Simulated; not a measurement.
## A sheet of GaP under strain

A free-standing layer, 2 atoms in a cell of 3.881 × 3.881 Å at 120° (honeycomb type), 0.40 Å between its outer nuclei, built from a prototype, its stability not tested in these runs. The program: PBE+D3(BJ), PAW, 420 eV, 12×12×1 mesh. It is strained by x per cent equally along both axes, atoms relaxed; y is the tensile stress along x per length. The small cell can't ripple, as a free sheet would under compression.

| x (%) | y (N/m) |
| --- | --- |
| -4.0 | -3.75 |
| -2.0 | -1.80 |
| 0.0 | 0.00 |
| 2.0 | 1.61 |
| 4.0 | 2.94 |
| 7.0 | ? |

Question: Fit y = c1 x + c2 x² to the other rows, give the stiffness, and predict the missing row.

Answer: Least squares on the rows shown. y = 0.8395 x − 0.02522 x². The stiffness C11 + C12 is 100 c1 = 84 N/m, and the parabola would peak at x = 17 %, far outside the rows, so that is no strength. At x = 7.0 the fit asked for gives 4.64 N/m. The run gave 4.36 N/m, so the fit is 0.28 N/m too high, 3.5 % of the span of the series, against an rms of 0.02 N/m on the fitted rows. The row lies outside the fitted range. With a term in x³ added, a fit to the same known rows predicts 4.31 N/m, so most of the miss is curvature that the known rows already hold.

Wall times with 2 atoms in the input, where recorded: PBE+D3(BJ) relaxation (5 runs), 50 to 62 s each; PBE+D3(BJ) cell relaxation, 73 s. They ran on one thread of Arm Neoverse V1. This isn't a like-for-like benchmark. The hosts were shared, and the program was a development build.
